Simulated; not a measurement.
## CrSe2 (CdI2-type structure)

The computed numbers are results of PBE, scalar-relativistic (collinear spin) in a plane-wave PAW code at 420 eV, 12×12×6 k-mesh, Gaussian smearing of 0.05 eV; PAW files: the program's generated set soft_2.

```
CELL_PARAMETERS angstrom
3.50333 0.00000 0.00000
-1.75166 3.03397 0.00000
0.00000 0.00000 5.91864
ATOMIC_POSITIONS crystal
Cr 0.00000 0.00000 0.00000
Se 0.33333 0.66667 0.24564
Se 0.66667 0.33333 0.75436
```

This is a trial structure made by placing the elements on a prototype's sites, so it needn't be the stable form.

Magnetic state: ferromagnetic, site spin moments Cr 2.41; Se -0.18 μB.

The cell above was scaled in volume, and shape and atoms were relaxed at each volume within its symmetry. Energies are counted from the cell above.

```tsv
V (Å³/atom)	ΔE (meV/atom)	P (GPa)	largest moment (μB)
19.82	6.1	1.93	2.38
20.13	3.0	1.29	2.39
20.55	0.7	0.56	2.40
20.97	0.0	0.00	2.41
21.39	?	?	?
21.81	1.9	-0.67	2.41
22.44	4.8	-0.84	2.40
23.07	7.0	-0.49	2.37
```

Question: Fill in the withheld row.

Answer: ΔE (meV/atom): 0.5, P (GPa): -0.40, largest moment (μB): 2.41.

Question: Can a bulk modulus be trusted from these points?

Answer: No. The energies are smooth (scatter 0.10 meV/atom), but the pressures don't fall steadily as the cell grows, and the fit's B0′ of 19.0 is out of the usual range: the curve is too flat or too lopsided over this range, as for soft or weakly bound crystals, and a third-order form can't fix it.

The run wasn't fully tested for a lower electronic state. Site moments are of spin, integrated over atomic spheres. The structure is built of weakly bound layers, and this functional has no dispersion term, so their spacing and all that hangs on it (volume, the soft elastic constants, low modes, dielectric constants) are poorly given. The moments were started parallel, and the real magnetic order may be another. The run is a metal.

Time and hardware: 8 of the runs behind this (inputs of 3 atoms) took 43 to 67 s of wall time each (median 60 s), on 2 threads of Arm Neoverse V2. Launch command: `dft run input.yaml --threads 2 --pin off --max-ram 2662MiB --backend cpu --events-out ev --progress --plain --runs-dir out`. The hosts were shared, so the times are rough. The program was a development build.
